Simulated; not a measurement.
Guessed and relaxed cells of GeCl₂

The guess for GeCl₂ was made by a generator: ordered vacancies on the cation sites of nickel arsenide (Pmma, No. 51) (occupants of the shared sites, in ratio, Ge: 2, vacant: 2). Lengths were set from tabulated atomic sizes, so they are only a guess.

start.cif

```cif
data_structure
_symmetry_space_group_name_H-M 'Pmma'
_symmetry_Int_Tables_number 51
_cell_length_a 5.5868
_cell_length_b 3.6044
_cell_length_c 6.2429
_cell_angle_alpha 90.000
_cell_angle_beta 90.000
_cell_angle_gamma 90.000
_cell_volume 125.71
loop_
_atom_site_label
_atom_site_type_symbol
_atom_site_symmetry_multiplicity
_atom_site_Wyckoff_symbol
_atom_site_fract_x
_atom_site_fract_y
_atom_site_fract_z
_atom_site_occupancy
Ge1 Ge 2 a 0.00000 0.00000 0.00000 1
Cl1 Cl 2 e 0.75000 0.00000 0.33333 1
Cl2 Cl 2 f 0.75000 0.50000 0.83333 1
```

Theory: DFT PBE, scalar-relativistic, plane waves, PAW. Cutoff 420 eV, Gaussian smearing, Γ-centred meshes. Cell and atoms relax first on a coarse mesh and then on a converged one. In between, the cell is made exact in the group found at 0.06 Å. The steps can't lower the symmetry of their start. No spin polarisation.

end.cif

```cif
data_structure
_symmetry_space_group_name_H-M 'Pmma'
_symmetry_Int_Tables_number 51
_cell_length_a 6.8696
_cell_length_b 3.8410
_cell_length_c 6.8285
_cell_angle_alpha 90.000
_cell_angle_beta 90.000
_cell_angle_gamma 90.000
_cell_volume 180.18
loop_
_atom_site_label
_atom_site_type_symbol
_atom_site_symmetry_multiplicity
_atom_site_Wyckoff_symbol
_atom_site_fract_x
_atom_site_fract_y
_atom_site_fract_z
_atom_site_occupancy
Ge1 Ge 2 a 0.00000 0.00000 0.00000 1
Cl1 Cl 2 e 0.75000 0.00000 0.28180 1
Cl2 Cl 2 f 0.75000 0.50000 0.83820 1
```

The symmetry stays Pmma (No. 51). The volume per atom grows by 43.3 %, from 21.0 to 30.0 Å³. The shortest distance goes from 2.51 Å (Ge–Cl) to 2.58 Å (Ge–Cl). The energy falls by about 0.34 eV/atom (the start's value is from the coarse mesh).

```yaml
Volume_per_atom: 30.0 Å³
Density: 2.6 g/cm³
Energy_over_the_elements: −0.699 eV/atom
Gap_on_the_4×8×4_mesh_of_the_6-atom_cell: 1.18 eV
```

Formation energies are uncorrected and refer to the elements' standard structures at the same level (Cl₂ as a molecule). It lies below the elements, which doesn't yet make it stable against other compounds or structures.

The last run used Gaussian smearing of 0.02 eV. No dispersion correction is applied, so the spacing and binding between layers, chains or molecules are poorly described. Symmetry constrained the relaxation, so the result can be a saddle point. In all, the 3 runs took 3.2 min on 1 thread of Intel(R) Xeon(R) Platinum 8375C CPU @ 2.90GHz (Ice Lake) (shared host).
